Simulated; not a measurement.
input.yaml

```yaml
crystal:
  lattice:
    - [1.4287919342, -4.3525561299, 0.0253234633]
    - [1.4287919342, 4.3525561299, 0.0253234633]
    - [-0.060366054, 0.0, 3.3290336149]
  atoms:
    - { symbol: Ga, position: [0.8676557462, 0.1323442538, 0.25] }
    - { symbol: Ga, position: [0.1323442538, 0.8676557462, 0.75] }
hamiltonian:
  xc: rpbe
  pseudopotentials:
    kind: paw
    paw:
      Ga: "pseudopotentials/Ga.paw"
basis:
  ecutwfc: 420
  fft_grid_basis: typed
kpoints:
  mp_grid: { grid: [13, 13, 11], shift: [0, 0, 0] }
magnetization:
  spin_polarized: false
scf:
  occupations: { method: fermi_dirac, width: 0.1 }
  lower_state_search: "off"
output:
  stress: true
```

and its output:

```
Engine: dft, aarch64-unknown-linux-gnu
Pseudopotentials: kind: paw
Pseudopotential: Ga, paw, valence charge 13, recommended cutoff 420 eV (normal) 
Functional definition: RPBE
  parameter kappa = 0.804
  parameter beta = 0.06672455060314922
  exchange = rpbe_x(kappa = kappa, mu = beta*pi^2/3)
  correlation = pbe_c(beta = beta)
Crystal: 2 atoms, lattice volume = 41.419 Å³
Basis set: ecut = 420 eV, 825 PW (Γ)
Bands: 17, of which v1, the nominal top of the filled ones, is band 13 counted from 1 (12 counted from 0)
Symmetry: 4 space group operations
Space group: C2/c (ITA 15), of the structure as read, at distance tolerance 3.5e-5 Å
k-points: 504 of 1859
Non-local potential: Ga, projectors of the file, l = 0: 2, l = 1: 2, l = 2: 3, l = 3: 1
PAW form: soft (Blöchl's): semilocal exchange-correlation on the pseudo side does not see the compensation charge
PAW frozen core: Ga, regenerated for the run's functional, and the local potential with it (the file was generated under x = pbe(κ = 0.804, μ = 0.2195149727645171), c = pbe(β = 0.06672455060314922))
PAW one-centre angular grid: Ga, 590 points (default); XC on 64 Gauss nodes
Initial density: superposition of atomic densities (neutral atoms: chi_scale 0, normalization atom), corrected by the library's trained network
Initial wavefunctions: pseudopotential atomic-orbital guess
Functional: x = rpbe, c = pbe(β = 0.06672455060314922)
SCF iter   1: F=—  HF=-7577.171734 eV  |F-HF|=—  |Δ(HF+E_count)|=         —  Δρ=4.08e-3  dr2=2.57e-3  ethr=1.77e-3  ⟨swp⟩=5.1  Hψ=38944  notcnv=0
SCF iter   2: F=—  HF=-7577.170571 eV  |F-HF|=—  |Δ(HF+E_count)|=   1.16e-3  Δρ=1.53e-3  dr2=7.54e-4  ethr=9.89e-6  ⟨swp⟩=2.0  Hψ=17956  notcnv=0
SCF iter   3: F=—  HF=-7577.170520 eV  |F-HF|=—  |Δ(HF+E_count)|=   5.10e-5  Δρ=1.07e-3  dr2=3.58e-4  ethr=2.90e-6  ⟨swp⟩=2.0  Hψ=13942  notcnv=0
SCF iter   4: F=—  HF=-7577.170529 eV  |F-HF|=—  |Δ(HF+E_count)|=   9.62e-6  Δρ=1.89e-4  dr2=2.68e-5  ethr=1.38e-6  ⟨swp⟩=1.5  Hψ=8891  notcnv=0
SCF iter   5: F=—  HF=-7577.170529 eV  |F-HF|=—  |Δ(HF+E_count)|=   4.02e-7  Δρ=4.19e-5  dr2=7.30e-7  ethr=1.03e-7  ⟨swp⟩=2.1  Hψ=10769  notcnv=0
SCF iter   6: F=-7577.170529 eV  HF=-7577.170529 eV  |F-HF|=3.29e-8  |Δ(HF+E_count)|=   3.26e-7  Δρ=1.49e-5  dr2=8.60e-8  ethr=3.85e-10  ⟨swp⟩=4.7  Hψ=31931  notcnv=0
SCF 1 converged in 6 iterations: F = -7577.170529 eV  dr2 = 8.60e-8
SCF converged after 6 iterations
Free energy (F): -7577.170529 eV
Harris-Foulkes:  -7577.170529 eV  (|F-HF|=3.29e-8)
Internal energy: -7577.140200 eV  (E = F + TS)
E sigma→0 (E₀):  -7577.155365 eV
Entropy (-TS):   -0.030330 eV (-15.165 meV/atom)
Fermi energy:    8.621170 eV
--- Per-component energies (eV) ---
  E_band       = -97.784841
  E_kinetic    = 227.419831
  E_local      = -3737.958408  (includes V_loc(G=0)·N_el)
  E_nonlocal   = 844.379144
  E_hartree    = 1746.556599
  E_xc         = -137.773279
  E_vxc        = -114.418687  (∫ρ·V_xc dr)
  E_paw        = -3982.758983  (= ΣΔE_a)
  E_vpaw       = -810.305982  (= ΣTr[D̂ρ^β])
  E_aug_tail   = -0.000213  (compensation charges beyond the density's cutoff)
  E_ewald      = -2536.756751
  E_core_change = -0.248139  (= ΣΔE_core)
  E_smearing   = -0.030330  (= −TS)
  E_closure    = -0.000000  (closes the sum)
  Σ components = -7577.170529   (vs F -7577.170529, Δ=0.00e0)
--- Stress (GPa, compression-positive) ---
       -0.561257       0.000000       0.014823
        0.000000      -2.059352       0.000000
        0.014823       0.000000      -1.380738
  P = ⅓ Tr σ = -1.3338 GPa (-13.338 kbar)
```

Time and hardware: the RPBE equation of state behind this (2 atoms in its input) needed 7.4 s on 2 threads (processor not recorded). The program was a development build.
